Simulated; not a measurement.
Zn2CdTe3: stable or not

The structure comes from a generated guess, relaxed at this level; another structure or a mixture of phases may lie lower.

These are results of DFT PBE, scalar-relativistic, plane waves, PAW, not measurements. The final run on the 6-atom cell used 420 eV, a Γ-centred 6×6×4 mesh, 0.02 eV smearing and no spin polarisation.

Space group P3m1 (No. 156). a = 4.467 Å, b = 4.467 Å, c = 11.001 Å, α = 90.00°, β = 90.00°, γ = 120.00°
```csv
atom,site,symmetry,x,y,z
Zn,1b,3m.,0.3333,0.6667,0.6605
Zn,1c,3m.,0.6667,0.3333,0.3406
Cd,1a,3m.,0.0000,0.0000,0.9964
Te,1a,3m.,0.0000,0.0000,0.7376
Te,1b,3m.,0.3333,0.6667,0.4171
Te,1c,3m.,0.6667,0.3333,0.0978
```

The zero of energy is the elements' standard structures at the same level; no fitted shifts are applied.

Q: These tests were run: energy against the elements; phonons on a 2×2×1 q mesh. What do they show?

A:

| test | result |
| --- | --- |
| energy against the elements | −0.449 eV/atom |
| phonons on a 2×2×1 q mesh | no imaginary mode on the mesh |

It fails none of these tests. Other phases of the system weren't compared here, so this isn't yet thermodynamic stability.

These runs have no spin–orbit coupling, which can matter for Te. The reference form of Te is held partly by dispersion forces, which this level lacks. The run for the phonons used a 6×6×4 k mesh.

Wall-clock times, where recorded: PBE single point (6 atoms), 2.7 s; PBE cell relaxation (6 atoms), 12 s; PBE phonon run, 11 min. They ran on 4 threads of Arm Neoverse V2. The times give a sense of scale, and aren't a controlled comparison. The hosts were shared, so the times are rough. The program was a development build.
